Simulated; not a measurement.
ScSi (CrB-type structure)

Computed with an electronic-structure code (plane waves, PAW, 420 eV cutoff): PBE, scalar-relativistic, no spin polarisation, 10×10×10 k-mesh, Gaussian smearing of 0.05 eV. The datasets are the program's generated set soft_2.

```cif
data_structure
_symmetry_space_group_name_H-M 'Cmcm'
_symmetry_Int_Tables_number 63
_cell_length_a 3.9971
_cell_length_b 9.9115
_cell_length_c 3.6644
_cell_angle_alpha 90.000
_cell_angle_beta 90.000
_cell_angle_gamma 90.000
_cell_volume 145.17
loop_
_atom_site_label
_atom_site_type_symbol
_atom_site_symmetry_multiplicity
_atom_site_Wyckoff_symbol
_atom_site_fract_x
_atom_site_fract_y
_atom_site_fract_z
_atom_site_occupancy
Sc1 Sc 4 c 0.00000 0.13899 0.75000 1
Si1 Si 4 c 0.00000 0.41871 0.75000 1
```

The cell came from substitution into a structure type; no database entry of this phase was matched, which doesn't show that none exists.

The cell above was scaled in volume, and shape and atoms were relaxed at each volume within its symmetry. Energies are counted from the cell above.

The cell is relaxed to zero pressure at this level.

```json
{"V (Å³/atom)": "17.149", "ΔE (meV/atom)": "19.25", "P from the stress (GPa)": "6.47"}
{"V (Å³/atom)": "17.421", "ΔE (meV/atom)": "9.94", "P from the stress (GPa)": "4.52"}
{"V (Å³/atom)": "17.784", "ΔE (meV/atom)": "2.42", "P from the stress (GPa)": "2.16"}
{"V (Å³/atom)": "18.147", "ΔE (meV/atom)": "0.00", "P from the stress (GPa)": "0.01"}
{"V (Å³/atom)": "18.510", "ΔE (meV/atom)": "2.20", "P from the stress (GPa)": "-1.92"}
{"V (Å³/atom)": "18.873", "ΔE (meV/atom)": "8.56", "P from the stress (GPa)": "-3.67"}
{"V (Å³/atom)": "19.417", "ΔE (meV/atom)": "25.02", "P from the stress (GPa)": "-5.97"}
{"V (Å³/atom)": "19.961", "ΔE (meV/atom)": "48.74", "P from the stress (GPa)": "-7.94"}
```

Q: Do the energies and the pressures agree? Compare −ΔE/ΔV between neighbouring points (1 meV/Å³ = 0.1602 GPa) with the mean of their pressures.

A: 
```tsv
interval (Å³/atom)	−ΔE/ΔV (GPa)	mean P (GPa)
17.15 to 17.42	5.5	5.5
17.42 to 17.78	3.3	3.3
17.78 to 18.15	1.1	1.1
18.15 to 18.51	-1.0	-1.0
18.51 to 18.87	-2.8	-2.8
18.87 to 19.42	-4.8	-4.8
19.42 to 19.96	-7.0	-7.0
```
They differ by 0.03 GPa at most.

Q: What do the two routes give for V0, B0 and B0′?

A: A third-order Birch–Murnaghan fit of the energies: V0 = 18.15 Å³/atom, B0 = 102 GPa, B0′ = 4.1. A polynomial of P in ln V, with B = −dP/d ln V at P = 0: V0 = 18.15 Å³/atom, B0 = 102 GPa, B0′ = 4.1.

B0·V0 = 101.6 GPa × 18.15 Å³ = 11.51 eV/atom sets the scale: near the minimum ΔE ≈ ½ B0 V0 x², with x = V/V0 − 1, and a pressure of 1.0 GPa squeezes the volume by about 1 %. At the ends of the curve: x = −5.5 % predicts 17.5 meV/atom and the run gives 19.3; x = +10.0 % predicts 57.4 meV/atom and the run gives 48.7. The lopsidedness is anharmonic: atoms resist being pushed together more than being pulled apart. The run is a metal.

Wall time of the runs with 4 atoms in the input, where recorded: PBE fixed-volume relaxation (7 runs), 28 to 34 s each; PBE single point, 46 s. They ran on 2 threads of Arm Neoverse V2. Launch command: `dft run input.yaml --threads 2 --pin off --max-ram 2662MiB --backend cpu --events-out ev --progress --plain --runs-dir out`. The times give a sense of scale, and aren't a controlled comparison. The hosts were shared, so the times are rough. The program was a development build.
